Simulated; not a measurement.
Crystal: NbW.

```
Nb W
1.0
     0.00000    2.67934    2.67934
     2.67934    0.00000    2.67934
     2.67934    2.67934    0.00000
Nb W
1 1
Direct
  0.00000 0.00000 0.00000
  0.50000 0.50000 0.50000
```

The cell was built by a generator and needn't be a form met in nature.

```yaml
Program: an electronic-structure code
Task: relaxation of cell and atoms
Functional: HF
Potentials_or_basis: built-in PAW
Cutoff: "420 eV (not typed: the program's choice for these potentials)"
k_mesh: 5 × 5 × 5
Occupations: fermi-dirac, width 0.05 eV
Spin: no spin polarisation
```

At the start: volume 19.23 Å³/atom.

Problem. Where does the relaxation end?

Solution. It ends after 4 steps and the volume is 20.02 Å³/atom (+4.1 %); space group Fm-3m (No. 225, to 0.05 Å).

Step by step:
| step | energy change (eV) | largest force (eV/Å) | volume (Å³) |
| --- | --- | --- | --- |
| 1 | 0.0000 | 0.0000 | 38.47 |
| 2 | -0.0335 | 0.0000 | 40.21 |
| 3 | -0.0339 | 0.0000 | 40.05 |
| 4 | -0.0350 | 0.0000 | 40.05 |

Final structure:
```xyz
2
Lattice="0.0000 2.7155 2.7155 2.7155 0.0000 2.7155 2.7155 2.7155 0.0000" Properties=species:S:1:pos:R:3 pbc="T T T"
Nb    0.0000    0.0000    0.0000
W     2.7155    2.7155    2.7155
```

Caveat: the k mesh is coarse (spacing up to 0.41 Å⁻¹), so the values aren't converged, least of all with exact exchange; the plane-wave basis is chosen anew once the cell has moved, so the energies of steps on either side of that aren't comparable; the PAW data sets come from PBE, with cores solved anew for the run's functional, which leaves a small shift of forces and pressure.

Timing: a run of the HF cell relaxation behind this (2 atoms in its input) took 79 s of wall time on 2 threads of Arm Neoverse V2, with a peak memory of 0.89 GiB. The command was `dft run input.yaml --threads 2 --pin off --max-ram 5632MiB --backend cpu --events-out ev --progress --plain --runs-dir out`. The host was shared, so the time is rough. The program was a development build.
